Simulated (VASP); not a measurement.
# Ge (R-3m) in VASP: notebook, part 2 of 2

VASP 6.6.1.

## 4. Relaxation of cell and atoms, PBE

This run uses another cell than the first one, of 19.97 Å³/atom, 0.908 times its volume.

The input, INCAR:

```
SYSTEM = Ge
  ALGO = Fast
  EDIFF = 1E-6
  EDIFFG = -0.01
  ENCUT = 600
  GGA = PE
  IBRION = 2
  ISIF = 3
  ISMEAR = 0
  LASPH = .TRUE.
  LCHARG = .FALSE.
  LREAL = .FALSE.
  LWAVE = .FALSE.
  NELM = 100
  NSW = 100
  PREC = Accurate
  SIGMA = 0.1
```

The input, KPOINTS:

```
k-points
0
G
  21 21 21
  0 0 0
```

The input, POSCAR:

```
Ge
1.0
    1.6435610230      0.9489103991      2.1337321190
   -1.6435610230      0.9489103991      2.1337321190
    0.0000000000     -1.8978207981      2.1337321190
Ge
1
Direct
    0.0000000000      0.0000000000      0.0000000000
```

Potentials or basis: VASP PAW PBE potentials, release 64 (Ge_d).

Launch:

```console
$ cat potpaw_PBE.64/Ge_d/POTCAR > POTCAR
$ mpirun -np 1 vasp_std > vasp.out
```

OUTCAR:

```text
SYSTEM = Ge
   EDIFF = 1E-6
   EDIFFG = -0.01
   ENCUT = 600
   GGA = PE
   IBRION = 2
   ISIF = 3
   ISMEAR = 0
   LASPH = .TRUE.
   LREAL = .FALSE.
   NELM = 100
   NSW = 100
   PREC = Accurate

 ion  position               nearest neighbor table
   1  0.000  0.000  0.000-

  LATTYP: Found a trigonal (rhomboedric) cell.
 ALAT       =     2.8556149141
 COS(alpha) =     0.3374748341

  Lattice vectors:

 A1 = (   1.6435610230,   0.9489103991,   2.1337321190)
 A2 = (  -1.6435610230,   0.9489103991,   2.1337321190)
 A3 = (   0.0000000000,  -1.8978207981,   2.1337321190)

Analysis of symmetry for initial positions (statically):
=====================================================================
 Subroutine PRICEL returns:
 Original cell was already a primitive cell.
[... 368 lines left out ...]
      1     -18.3122      2.00000
      2     -18.3122      2.00000
      3     -18.3118      2.00000
      4     -18.2684      2.00000
      5     -18.2684      2.00000
      6      -6.4624      2.00000
      7      15.0337      0.00000
      8      15.0337      0.00000
      9      15.0519      0.00000
     10      20.2271      0.00000
     11      20.2271      0.00000
[... 309 lines left out ...]
 k-point    24 :      -0.3810    0.0476    0.0000
  band No.  band energies     occupation
      1     -18.3121      2.00000
      2     -18.3062      2.00000
      3     -18.3049      2.00000
      4     -18.2354      2.00000
      5     -18.2310      2.00000
      6      -2.7054      2.00000
      7       2.9802      2.00000
      8      12.4169      0.00000
      9      13.3275      0.00000
     10      18.5276      0.00000
     11      18.8018      0.00000

 [... further k-points ...]

------------------------ aborting loop because EDIFF is reached ----------------------------------------

  FORCE on cell =-STRESS in cart. coord.  units (eV):
  Direction    XX          YY          ZZ          XY          YZ          ZX
  --------------------------------------------------------------------------------------
  -------------------------------------------------------------------------------------
  Total        0.0063889      0.0063889     -0.0032508     -0.0000000     -0.0000000     -0.0000000
  in kB        0.5226118      0.5226118     -0.2659150     -0.0000000     -0.0000000     -0.0000000
  external PRESSURE =       0.2597695 kB  Pullay stress =       0.0000000 kB
[... 16 lines left out ...]
  FREE ENERGIE OF THE ION-ELECTRON SYSTEM (eV)
  ---------------------------------------------------
  free  energy   TOTEN  =        -4.1871037812 eV

  energy  without entropy=       -4.1841717556  energy(sigma->0) =       -4.18563777

 reached required accuracy - stopping structural energy minimisation
```

Run time: 17 min. Hardware: 1 thread of Intel Xeon Platinum 8488C (Sapphire Rapids), shared host; peak memory 0.41 GiB.

Results:

```
Free energy                            : -4.1871 eV
Relaxed volume                         : 19.59 Å³/atom
Relaxed cell                           : a = 3.025 Å, b = 3.025 Å, c = 3.025 Å, α = 60.03°, β = 60.03°, γ = 60.03°
Space group after relaxing (to 0.05 Å) : Fm-3m (No. 225)
Energy gained by relaxing              : 36.7 meV/atom
Ionic steps                            : 20
Pressure after relaxing                : 0.0 GPa
Band gap on the k mesh                 : none (metal or under the smearing width)
```

The path:
```tsv
step	energy change (eV)	largest force (eV/Å)	pressure (GPa)	volume (Å³)
1	0.0000	0.0000	0.32	19.97
2	-0.0013	0.0000	-0.58	20.08
3	-0.0031	0.0000	-1.22	20.26
4	-0.0057	0.0000	-2.08	20.60
5	-0.0049	0.0000	-4.39	21.25
6	-0.0067	0.0000	-2.90	20.81
7	-0.0070	0.0000	-2.94	20.82
8	-0.0079	0.0000	-3.02	20.83
9	-0.0096	0.0000	-3.12	20.86
10	-0.0130	0.0000	-3.28	20.91
11	-0.0162	0.0000	-3.73	21.00
12	-0.0208	0.0000	-3.22	20.82
13	-0.0316	0.0000	-1.43	20.28
14	-0.0351	0.0000	1.38	19.22
15	-0.0366	0.0000	-0.27	19.69
16	-0.0367	0.0000	-0.38	19.62
17	-0.0363	0.0000	0.73	19.42
18	-0.0367	0.0000	-0.05	19.56
19	-0.0366	0.0000	0.49	19.53
20	-0.0367	0.0000	0.03	19.59
```

Final structure:
```yaml
crystal:
  lattice:
    - [1.51323, 0.87366, 2.46919]
    - [-1.51323, 0.87366, 2.46919]
    - [0.00000, -1.74732, 2.46919]
  atoms:
    - { symbol: Ge, position: [0.00000, 0.00000, 0.00000] }
```

Levels at points of the mesh, in eV from the Fermi level:
| k point | band 4 | band 5 | band 6 | band 7 | band 8 | band 9 | band 10 | band 11 |
| --- | --- | --- | --- | --- | --- | --- | --- | --- |
| (0.00, 0.00, 0.00) | -24.77 | -24.77 | -12.96 | 8.53 | 8.53 | 8.55 | 13.73 | 13.73 |

## 5. Relaxation of cell and atoms, PBE

The input, INCAR:

```
  PREC = Accurate
  ENCUT = 600
  EDIFF = 1E-6
  ISMEAR = 0
  SIGMA = 0.1
  LREAL = False
  LASPH = True
  NELM = 100
  ALGO = Fast
  ISIF = 3
  LWAVE = False
  LCHARG = False
  GGA = PE
  IBRION = 2
  NSW = 90
  EDIFFG = -0.04
```

The input, KPOINTS:

```
Automatic mesh
0
Gamma
  3 3 3
```

The input, POSCAR:

```
Ge
1.0
    3.6689249105      2.1182547847      6.2569924743
   -3.6689249105      2.1182547847      6.2569924743
    0.0000000000     -4.2365095693      6.2569924743
Ge
12
Direct
    0.0101900000      0.6536100000      0.0101900000
    0.0101900000      0.0101900000      0.6536100000
    0.6536100000      0.0101900000      0.0101900000
    0.9898100000      0.3463900000      0.9898100000
    0.3463900000      0.9898100000      0.9898100000
    0.9898100000      0.9898100000      0.3463900000
    0.2211800000      0.6306000000      0.2211800000
    0.2211800000      0.2211800000      0.6306000000
    0.6306000000      0.2211800000      0.2211800000
    0.7788200000      0.3694000000      0.7788200000
    0.3694000000      0.7788200000      0.7788200000
    0.7788200000      0.7788200000      0.3694000000
```

Launch:

```console
$ cat potpaw_PBE.64/Ge_d/POTCAR > POTCAR
$ mpirun -np 1 vasp_std > vasp.out
```

It took 53 min on 1 thread of Intel Xeon Platinum 8488C (Sapphire Rapids), shared host; peak memory 0.59 GiB.

It converged, with:

* Free energy: -49.7217 eV
* Relaxed volume: 25.92 Å³/atom
* Relaxed cell: a = 7.972 Å, b = 7.972 Å, c = 7.972 Å, α = 54.35°, β = 54.35°, γ = 54.35°
* Space group after relaxing (to 0.05 Å): R-3m (No. 166)
* Energy gained by relaxing: 96.3 meV/atom
* Ionic steps: 18
* Pressure after relaxing: 0.1 GPa
* Largest force after relaxing: 0.026 eV/Å
* Band gap on the k mesh: none (metal or under the smearing width)

Forces on the atoms (eV/Å):
```
Ge   0.006 -0.003 -0.011
Ge   0.000  0.007 -0.011
Ge  -0.006 -0.003 -0.011
Ge  -0.006  0.003  0.011
Ge   0.006  0.003  0.011
Ge   0.000 -0.007  0.011
Ge  -0.022  0.013  0.002
Ge   0.000 -0.026  0.002
Ge   0.022  0.013  0.002
Ge   0.022 -0.013 -0.002
Ge  -0.022 -0.013 -0.002
Ge   0.000  0.026 -0.002
```

Stress tensor (GPa, compression positive):
```
 0.23  0.00  0.00
 0.00  0.23  0.00
 0.00  0.00 -0.13
```

The path:
| step | energy change (eV) | largest force (eV/Å) | pressure (GPa) | volume (Å³) |
| --- | --- | --- | --- | --- |
| 1 | 0.0000 | 1.1513 | 6.41 | 291.77 |
| 2 | -0.8429 | 0.4080 | -1.37 | 334.66 |
| 3 | -0.8722 | 0.3225 | -0.42 | 327.19 |
| 4 | -0.9429 | 0.2453 | -0.26 | 325.57 |
| 5 | -0.9876 | 0.4181 | 0.16 | 322.96 |
| 6 | -1.0482 | 0.2901 | -0.25 | 323.20 |
| 7 | -1.0940 | 0.1316 | -0.74 | 323.53 |
| 8 | -1.1300 | 0.1068 | 0.16 | 314.57 |
| 9 | -1.1302 | 0.1095 | 0.28 | 313.71 |
| 10 | -1.1415 | 0.1002 | 0.01 | 313.50 |
| 11 | -1.1426 | 0.0975 | -0.04 | 313.42 |
| 12 | -1.1497 | 0.0664 | -0.12 | 312.83 |
| 13 | -1.1556 | 0.0404 | -0.02 | 311.23 |
| 14 | -1.1560 | 0.0295 | -0.37 | 311.51 |
| 15 | -1.1544 | 0.0350 | 0.34 | 309.43 |
| 16 | -1.1555 | 0.0229 | 0.23 | 310.25 |
| 17 | -1.1558 | 0.0220 | 0.20 | 310.59 |
| 18 | -1.1560 | 0.0257 | 0.11 | 311.05 |

Final structure:
```xyz
12
Lattice="3.6410 2.1022 6.7732 -3.6410 2.1022 6.7732 0.0000 -4.2043 6.7732" Properties=species:S:1:pos:R:3 pbc="T T T"
Ge   -2.2469    1.2972    4.6445
Ge    0.0000   -2.5945    4.6445
Ge    2.2469    1.2972    4.6445
Ge    2.2469   -1.2972   15.6750
Ge   -2.2469   -1.2972   15.6750
Ge    0.0000    2.5945   15.6750
Ge   -1.3873    0.8009    7.3851
Ge    0.0000   -1.6019    7.3851
Ge    1.3873    0.8009    7.3851
Ge    1.3873   -0.8009   12.9343
Ge   -1.3873   -0.8009   12.9343
Ge    0.0000    1.6019   12.9343
```

Levels at points of the mesh, in eV from the Fermi level:
```
           k point  band 82  band 83  band 84  band 85  band 86  band 87
(0.00, 0.00, 0.00)     0.08     0.08     0.34     0.44     0.44     0.47
```

## 6. The runs side by side

```tsv
task	cell	k mesh	cutoff (eV)	mesh quality	gap on the mesh (eV)	pressure (GPa)	relaxed volume (Å³/atom)
relaxation of cell and atoms	relaxed	6 × 6 × 6	600	coarse	none	0.0	20.04
single point	R-3m, 19.59 Å³/atom	21 × 21 × 21	520	not flagged	none	0.0	-
relaxation of cell and atoms	relaxed	21 × 21 × 21	600	not flagged	none	0.0	19.59
relaxation of cell and atoms	relaxed	3 × 3 × 3	600	not flagged	none	0.1	25.92
```

Alike in all rows: level PBE; potentials or basis VASP PAW PBE potentials, release 64 (Ge_d); no spin polarisation; smearing gaussian 0.1 eV.

Caveats: some runs use coarse meshes.

Total energies depend on the potentials used, so only differences within one code and one set of settings carry meaning.
